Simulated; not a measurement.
The calculation used an electronic-structure code, DFT PBE, scalar-relativistic, plane waves, PAW. Several structures of RbPd₄N₃ were relaxed, and the powder pattern of one of them was computed from 10° to 70° in 2θ (λ = 1.5406 Å; lines under 1 % are left out).

Cu Kα1 powder pattern (kinematic, no thermal factors).
```csv
2θ (°),relative intensity
17.11,10
23.73,4
25.26,19
25.79,27
29.40,48
33.81,34
34.62,1
34.93,39
35.33,100
38.13,36
42.41,11
43.01,2
43.67,2
48.56,38
49.17,2
49.40,3
50.30,20
51.87,2
53.02,1
55.52,4
55.79,11
57.79,13
58.87,13
61.01,1
61.47,37
64.38,16
66.41,5
67.35,2
```

Task: Which structure gives it?
A.

```cif
data_structure
_symmetry_space_group_name_H-M 'Amm2'
_symmetry_Int_Tables_number 38
_cell_length_a 9.2908
_cell_length_b 5.6822
_cell_length_c 5.5740
_cell_angle_alpha 90.000
_cell_angle_beta 90.000
_cell_angle_gamma 90.000
_cell_volume 294.26
loop_
_atom_site_label
_atom_site_type_symbol
_atom_site_symmetry_multiplicity
_atom_site_Wyckoff_symbol
_atom_site_fract_x
_atom_site_fract_y
_atom_site_fract_z
_atom_site_occupancy
Rb1 Rb 2 b 0.50000 0.00000 0.56571 1
Pd1 Pd 8 f 0.84014 0.76163 0.66193 1
N1 N 4 c 0.71917 0.00000 0.15696 1
N2 N 2 a 0.00000 0.00000 0.66436 1
```

B.

```cif
data_structure
_symmetry_space_group_name_H-M 'P4mm'
_symmetry_Int_Tables_number 99
_cell_length_a 5.5058
_cell_length_b 5.5058
_cell_length_c 6.1858
_cell_angle_alpha 90.000
_cell_angle_beta 90.000
_cell_angle_gamma 90.000
_cell_volume 187.51
loop_
_atom_site_label
_atom_site_type_symbol
_atom_site_symmetry_multiplicity
_atom_site_Wyckoff_symbol
_atom_site_fract_x
_atom_site_fract_y
_atom_site_fract_z
_atom_site_occupancy
Rb1 Rb 1 b 0.50000 0.50000 0.06247 1
Pd1 Pd 4 d 0.76483 0.76483 0.56084 1
N1 N 1 a 0.00000 0.00000 0.39811 1
N2 N 2 c 0.50000 0.00000 0.66137 1
```

C.

```cif
data_structure
_symmetry_space_group_name_H-M 'P-4m2'
_symmetry_Int_Tables_number 115
_cell_length_a 3.7464
_cell_length_b 3.7464
_cell_length_c 10.3550
_cell_angle_alpha 90.000
_cell_angle_beta 90.000
_cell_angle_gamma 90.000
_cell_volume 145.34
loop_
_atom_site_label
_atom_site_type_symbol
_atom_site_symmetry_multiplicity
_atom_site_Wyckoff_symbol
_atom_site_fract_x
_atom_site_fract_y
_atom_site_fract_z
_atom_site_occupancy
Rb1 Rb 1 d 0.00000 0.00000 0.50000 1
Pd1 Pd 2 g 0.50000 0.00000 0.76359 1
Pd2 Pd 2 g 0.50000 0.00000 0.11328 1
N1 N 2 f 0.50000 0.50000 0.18280 1
N2 N 1 a 0.00000 0.00000 0.00000 1
```

D.

```cif
data_structure
_symmetry_space_group_name_H-M 'Cmmm'
_symmetry_Int_Tables_number 65
_cell_length_a 5.4110
_cell_length_b 6.0385
_cell_length_c 9.1407
_cell_angle_alpha 90.000
_cell_angle_beta 90.000
_cell_angle_gamma 90.000
_cell_volume 298.66
loop_
_atom_site_label
_atom_site_type_symbol
_atom_site_symmetry_multiplicity
_atom_site_Wyckoff_symbol
_atom_site_fract_x
_atom_site_fract_y
_atom_site_fract_z
_atom_site_occupancy
Rb1 Rb 2 a 0.00000 0.00000 0.00000 1
Pd1 Pd 8 m 0.25000 0.25000 0.64237 1
N1 N 4 i 0.50000 0.90780 0.00000 1
N2 N 2 d 0.00000 0.00000 0.50000 1
```

Result: C. Its strongest line, at 2θ = 35.33°, has d = λ/(2 sin θ) = 2.539 Å and is the (1 0 3) reflection of the conventional P-4m2 cell with a = 3.746 Å, c = 10.355 Å. The others have their strongest lines at 28.8° (A); 14.3° (B); 29.3° (D).

The cells needn't be stable.
